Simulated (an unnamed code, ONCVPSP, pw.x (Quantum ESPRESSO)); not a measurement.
From atom to crystal: ONCV potential for Si

- Element: Si
- Generator: ONCVPSP 4.0.1.1 (patched build)
- Type: optimised norm-conserving Vanderbilt (ONCV)
- Functional: LDA (Perdew-Wang 92)
- Relativity: scalar-relativistic
- Frozen core: [Ne]
- Valence charge: 4
- Reference configuration: 3s1 3p3
- Partial waves: 3s: rc 1.90 bohr, ncon 4, nbas 9, qcut 3.7 1/bohr, 2 projectors, debl 2.8 Ha; 3p: rc 2.20 bohr, ncon 4, nbas 8, qcut 4.1 1/bohr, 2 projectors, debl 1.1 Ha; d scattering state at 0.07 Ha: rc 1.85 bohr, ncon 3, nbas 7, qcut 5.3 1/bohr, 2 projectors, debl 3.7 Ha
- Local potential: polynomial inside 1.30 bohr (lpopt 5, dvloc0 0 Ha)
- Core correction: none

Atomic tests: cutoffs needed: 7.0 Ha and 40 Ha (the cutoffs (Ha) at which the residual kinetic energy of the hardest occupied pseudo-wave falls to 1 and 0.1 mHa per electron) The cutoffs count occupied waves only; projector 2 of the d channel, the hardest unoccupied one, needs 66 Ha at the loose tolerance.; ghost test: no bound ghost flagged; GHOST(+) flagged for s at 132.6 eV; largest excitation error: +20 meV (all-electron minus pseudo) for 3s2 3p0, out of 4 test configurations.

Crystal test: diamond Si in pw.x 7.5, no spin, 9³ k-points, Fermi–Dirac smearing 0.01 Ry, cutoffs 95/380 Ry. The reference is all-electron LAPW (unnamed code) with the same functional, mesh and smearing; V0 and B0 come from Birch–Murnaghan fits to the pressures at five volumes. Errors are pseudo minus all-electron; Δ is the rms difference of the E(V) curves that follow from these fits, minima aligned, over ±6 % about the mean V0. Mesh and smearing are coarse, so the numbers serve the comparison and aren't converged zero-temperature values; the lattice is a test structure that the element need not adopt.

```tsv
V (Å³/atom)	P all-electron (GPa)	P pseudo (GPa)
18.709	5.46	4.24
19.202	2.53	1.44
19.694	-0.03	-1.01
20.186	-2.29	-3.16
20.679	-4.26	-5.04
```

All-electron: a0 = 5.400 Å (V0 = 19.69 Å³/atom), B0 = 96.2 GPa.

Pseudopotential: mean pressure error (GPa): -0.99; a0 (Å): 5.382; a0 error (%): -0.35; B0 error (%): -0.3; Δ (meV/atom): 4.3.

At the middle volume, how do free energy and pressure move when the wave cutoff is lowered (ecutrho kept at four times it)?

| cutoff (Ry) | shift of F (meV/atom) | shift of P (GPa) |
| --- | --- | --- |
| 43 | +6.1 | -0.07 |
| 57 | +3.4 | +0.01 |
| 76 | +1.1 | -0.06 |

The run at the middle volume (35 k-points, 7 iterations) took about 38 s on one core of a shared host (Neoverse-N1, 64 threads, 124 GiB, load 53).
